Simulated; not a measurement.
## Calculated with an electronic-structure code: ThS, relaxation

The command:

```bash
dft run input.yaml --threads 2 --pin off --max-ram 2560MiB --backend cpu --events-out ev --progress --plain --runs-dir out
```

input.yaml:

```yaml
crystal:
  lattice:
    - [0.0, 2.937123, 2.937123]
    - [2.937123, 0.0, 2.937123]
    - [2.937123, 2.937123, 0.0]
  atoms:
    - { symbol: Th, position: [0.0, 0.0, 0.0] }
    - { symbol: S, position: [0.5, 0.5, 0.5] }
  symmetry: { tolerance: 0.0003 }
kpoints:
  mp_grid: { grid: [10, 10, 10], shift: [0, 0, 0] }
magnetization:
  spin_polarized: false
scf:
  occupations: { method: fermi_dirac, width: 0.0154 }
  lower_state_search: "off"
hamiltonian:
  pseudopotentials: { kind: paw }
  xc: r2scan
basis:
  ecutwfc: 500
  fft_grid_basis: typed
relax:
  max_steps: 40
  cell: { p_target: 0.0 }
output:
  forces: true
  stress: true
  eigenvalues: true
  bader: true
  populations: true
  elf: true
  write_potential: true
  volumetric_format: npy
  dos:
    e_range: [-12, 8]
    de: 0.05
    projected: { site_lists: { S: [S], Th: [Th] } }
checkpoint:
  read: saved_state
```

Origin of the cell: a known structure type with other elements, at an estimated volume, so it need not be a known compound.

The saved state is a converged single point of the same cell.

Steps («new basis» is an SCF on plane waves selected anew at the same cell):

| step | ΔF (meV/atom) | max force component (eV/Å) | P (GPa) | volume (Å³) | SCF iterations | step was |
| --- | --- | --- | --- | --- | --- | --- |
| 1 | 0.0 | 0.000 | -8.12 | 50.68 | 5 | accepted |
| 2 | -5.3 | 0.000 | 10.22 | 43.62 | 7 | accepted |
| 3 | -52.0 | 0.000 | -1.18 | 47.29 | 7 | accepted |
| 4 | -52.9 | 0.000 | -0.06 | 46.85 | 6 | accepted |
| 5 | -52.9 | 0.000 | 0.00 | 46.83 | 4 | accepted |
| 6 | -52.5 | 0.000 | -0.01 | 46.83 | 6 | new basis |

Step 1, with forces in eV/Å:

```xyz
2
Lattice="0.000 2.937 2.937 2.937 0.000 2.937 2.937 2.937 0.000" Properties=species:S:1:pos:R:3:forces:R:3 pbc="T T T" step=1
Th    0.000    0.000    0.000    0.000    0.000    0.000
S     2.937    2.937    2.937    0.000    0.000    0.000
```

Step 2, with forces in eV/Å:

```xyz
2
Lattice="0.000 2.794 2.794 2.794 0.000 2.794 2.794 2.794 0.000" Properties=species:S:1:pos:R:3:forces:R:3 pbc="T T T" step=2
Th    0.000    0.000    0.000    0.000    0.000    0.000
S     2.794    2.794    2.794    0.000    0.000    0.000
```

Step 3, with forces in eV/Å:

```xyz
2
Lattice="0.000 2.870 2.870 2.870 0.000 2.870 2.870 2.870 0.000" Properties=species:S:1:pos:R:3:forces:R:3 pbc="T T T" step=3
Th    0.000    0.000    0.000    0.000    0.000    0.000
S     2.870    2.870    2.870    0.000    0.000    0.000
```

Step 6, with forces in eV/Å:

```xyz
2
Lattice="0.000 2.861 2.861 2.861 0.000 2.861 2.861 2.861 0.000" Properties=species:S:1:pos:R:3:forces:R:3 pbc="T T T" step=6
Th    0.000    0.000    0.000    0.000    0.000    0.000
S     2.861    2.861    2.861    0.000    0.000    0.000
```

| Item | Value |
| --- | --- |
| Free energy lowered by | 52.5 meV/atom |
| Volume change | -7.59 % |
| Final pressure | -0.01 GPa |
| Relaxation steps listed | 6 |
| Formation energy (elements under the same functional, gases as molecules, uncorrected) | -2.040 eV/atom |
| Gap on the mesh | none (metal) |

Caveats: no spin-orbit coupling, though heavy elements are present; the relaxation held the start's symmetry, so the end may be a saddle point.

The run took 25 s on 2 threads of Arm Neoverse V1, on a shared host, peak memory 0.54 GiB, from a saved density.
